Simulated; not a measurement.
Theory: DFT PBE, scalar-relativistic, plane waves, PAW. All cells share a 420 eV cutoff and Γ-centred k meshes spaced about 0.3 Å⁻¹ or finer (0.25 for metals, 2π included). These runs have no spin polarisation.

All energies are static (0 K, no zero-point motion).

Two relaxed structures of Ga5Mo:

A.

```yaml
crystal:
  lattice:
    - [2.94415, 0.00000, 0.00000]
    - [-1.47207, 2.54971, 0.00000]
    - [0.00000, 0.00000, 14.16504]
  atoms:
    - { symbol: Ga, position: [0.66667, 0.33333, 0.81712] }
    - { symbol: Ga, position: [0.00000, 0.00000, 0.00000] }
    - { symbol: Ga, position: [0.66667, 0.33333, 0.18288] }
    - { symbol: Ga, position: [0.00000, 0.00000, 0.34958] }
    - { symbol: Ga, position: [0.00000, 0.00000, 0.65041] }
    - { symbol: Mo, position: [0.66667, 0.33333, 0.50000] }
```

B.

```yaml
crystal:
  lattice:
    - [4.76027, 0.00000, 0.00000]
    - [0.00000, 4.76027, 0.00000]
    - [0.00000, 0.00000, 5.29266]
  atoms:
    - { symbol: Ga, position: [0.00000, 0.50000, 0.74064] }
    - { symbol: Ga, position: [0.50000, 0.00000, 0.74064] }
    - { symbol: Ga, position: [0.00000, 0.50000, 0.25936] }
    - { symbol: Ga, position: [0.50000, 0.00000, 0.25936] }
    - { symbol: Ga, position: [0.50000, 0.50000, 0.00000] }
    - { symbol: Mo, position: [0.50000, 0.50000, 0.50000] }
```

Task: Which form is favoured at zero pressure, and by what margin per atom?

Result: A is lower, by 16 meV/atom. A has Ga and Mo ordered on hcp sites, space group P-6m2 (No. 187), 17.7 Å³/atom and no gap on its mesh; B has space group P4/mmm (No. 123), 20.0 Å³/atom and no gap. Counting all near atoms (those within 1.25 times the shortest distance at each site; a slash parts the counts of unlike sites), A has Ga 12, Mo 12 and B has Ga 6/10, Mo 10. The denser one is the lower, and pressure would at first widen the difference. Even the lower one lies +0.07 eV/atom against the reference forms of the elements (uncorrected), so neither is stable at this level. Both come from trial cells of a structure search, whose lowest cell (P4/mmm, 16.5 Å³/atom) lies 86 meV/atom below the lower of the two.

For metals, differences of a few meV/atom aren't resolved. Trial moments fell under 0.15 μB along the way in P4/mmm; another start might hold them. Cells relaxed within their symmetry can be saddle points. Some structure types and database cells were kept out of the candidates from the start, so a known form may be missing.

Wall-clock times with 6 atoms in the input, where recorded: PBE single point, 33 s; PBE cell relaxation (3 runs), 1.7 to 3.9 min each. They ran on one thread of Intel Xeon Platinum 8259CL (Skylake/Cascade Lake). Launch command: `dft run input.yaml --threads 1 --pin off --max-ram 2560MiB --backend cpu --events-out ev --progress --plain --runs-dir out`. Each time covers all that its run computed. The hosts were shared with other jobs. The program was a development build.
